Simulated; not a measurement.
# Relaxing strontium (omega (AlB2-type))

All numbers below come from DFT, BLYP, plane waves (420 eV) with PAW, scalar-relativistic. (PAW data from PBE, frozen cores regenerated.)

k-point mesh 6×6×8, Fermi-Dirac smearing 0.1 eV, no spin polarisation. Cell and atoms relax.

Starting structure:

```
Sr
1.0
     6.82751    0.00000    0.00000
    -3.41376    5.91280    0.00000
     0.00000    0.00000    4.18527
Sr
3
Cartesian
  0.0000 0.0000 0.0000
  0.0000 3.9419 2.0926
  3.4138 1.9709 2.0926
```

Q: What cell does the relaxation end in?

A: P6/mmm with a = 6.904 Å, c = 4.137 Å (c/a = 0.599); 56.92 Å³ per atom against 56.32 at the start (1.1 %).

Q: How much energy does the relaxation gain?

A: 1.7 meV per atom.

Path of the relaxation (the plane waves are chosen anew near the end, which can shift the energy a little):

```json
{"step": "0", "E − E(final) (meV/atom)": "1.71", "V (Å³/atom)": "56.319", "P (GPa)": "0.14", "max force (eV/Å)": "0.000"}
{"step": "1", "E − E(final) (meV/atom)": "0.70", "V (Å³/atom)": "56.559", "P (GPa)": "0.09", "max force (eV/Å)": "0.000"}
{"step": "2", "E − E(final) (meV/atom)": "0.01", "V (Å³/atom)": "56.921", "P (GPa)": "0.01", "max force (eV/Å)": "0.000"}
{"step": "3", "E − E(final) (meV/atom)": "0.00", "V (Å³/atom)": "56.921", "P (GPa)": "0.01", "max force (eV/Å)": "0.000"}
```

Cost: the BLYP relaxation behind this (3 atoms in its input) took 11 s of wall time on 2 threads (processor not recorded). The program was a development build.
